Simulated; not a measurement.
Polymorphs of In3BiN2

Level of theory: DFT PBE, scalar-relativistic, plane waves, PAW. Settings: cutoff 420 eV, Γ-centred meshes spaced at most about 0.3 Å⁻¹, and about 0.25 Å⁻¹ or finer for metals (2π included), Gaussian smearing. No spin polarisation.

Formation energies are uncorrected and refer to the elements' standard structures at the same level (N₂ as a molecule).

All energies are static (0 K, no zero-point motion). Larger cells and other orderings weren't all tried, so the list isn't exhaustive. The k mesh leaves some 4 meV/atom of noise in the energy of each metallic cell. No dispersion correction is applied, so the spacing and binding between layers, chains or molecules are poorly described (P1, R-3m), and this can change margins and order among such cells. Spin–orbit coupling, which can matter for Bi, is left out.

Invented guesses were relaxed alike, and ends that match in structure were merged. ΔE counts from the first row. Coordination counts N atoms around Bi and In (those within 1.25 times the shortest such distance or 1.15 times the sum of covalent radii; a plus sign parts nearer from farther groups; the shortest distance is added where it is long for a bond; a slash parts the counts of unlike sites).

```tsv
#	reached from	type and space group	atoms	Å³/atom	coordination	ΔE (meV/atom)	gap on mesh (eV)
1	a relaxed cell, shaken at random and relaxed again	P1 (No. 1)	6	54.0	In 1+3 from 4.3 Å/2+2 from 4.5 Å/2+3 from 4.5 Å, Bi 6 from 5.0 Å	0	0.00
2	random cell	R-3m (No. 166)	6	54.5	In 2+2 from 4.4 Å, Bi 6+6 from 5.4 Å	15	0.00
3	Y3GeS2 type (P-3m1)	P-3m1 (No. 164)	6	18.8	In 3/6, Bi 6+6 from 4.7 Å	90	0.00
4	random cell	Cmmm (No. 65)	6	36.7	In 4 from 3.2 Å/4+4 from 4.2 Å, Bi 8 from 4.5 Å	143	0.00
5	Mn2O3F type (Amm2)	Amm2 (No. 38)	6	20.3	In 3, Bi 9 from 3.5 Å	144	0.00
6	random cell	Cmmm (No. 65)	6	19.5	In 2/4, Bi 12 from 3.9 Å	176	0.00
```

The lowest: Space group P1 (No. 1), triclinic, a = 6.315 Å, b = 6.346 Å, c = 9.963 Å, α = 72.0°, β = 71.8°, γ = 60.4°. In on its first site has 2 Bi at 3.16 Å and 4 In at 3.20–3.33 Å; around In on its second site lie 2 Bi at 3.19 Å and 4 In at 3.20–3.23 Å; around In on its third site lie 4 In at 3.22–3.33 Å and 2 Bi at 3.32 Å; Bi is surrounded by 6 In at 3.16–3.32 Å; around N on its first site lies 1 N at 1.10 Å; 1 more site not described. Its energy over the elements is +0.24 eV/atom. The separate elements lie lower, so it is unstable against them. An observed structure of this formula, if there is one, may be missing.

Space group P1 (No. 1). a = 6.315 Å, b = 6.346 Å, c = 9.963 Å, α = 71.99°, β = 71.80°, γ = 60.44°
```tsv
atom	site	symmetry	x	y	z
In	1a	1	0.5275	0.9677	0.9624
In	1a	1	0.0154	0.4558	0.9983
In	1a	1	0.4921	0.4331	0.0689
Bi	1a	1	0.0261	0.9656	0.9672
N	1a	1	0.4586	0.6541	0.4499
N	1a	1	0.4803	0.5236	0.5533
```

The second: Space group R-3m (No. 166), trigonal, a = 6.472 Å, c = 27.022 Å. In is surrounded by 4 In at 3.24 Å and 2 Bi at 3.24 Å; Bi is surrounded by 6 In at 3.24 Å; N is surrounded by 1 N at 1.10 Å. Counting N atoms around Bi and In, the first has In 1+3 from 4.3 Å/2+2 from 4.5 Å/2+3 from 4.5 Å, Bi 6 from 5.0 Å and the second has In 2+2 from 4.4 Å, Bi 6+6 from 5.4 Å. The first and the second both hold N–N pairs as short as in free N₂ molecules. Cells relaxed within their symmetry can be saddle points.

```yaml
crystal:
  lattice:
    - [3.23608, 1.86835, 9.00719]
    - [-3.23608, 1.86835, 9.00719]
    - [0.00000, -3.73671, 9.00719]
  atoms:
    - { symbol: In, position: [0.50000, 0.50000, 0.00000] }
    - { symbol: In, position: [0.00000, 0.50000, 0.50000] }
    - { symbol: In, position: [0.50000, 0.00000, 0.50000] }
    - { symbol: Bi, position: [0.00000, 0.00000, 0.00000] }
    - { symbol: N, position: [0.52040, 0.52040, 0.52040] }
    - { symbol: N, position: [0.47960, 0.47960, 0.47960] }
```

Some structure types and database cells were kept out of the candidates from the start, so a known form may be missing.
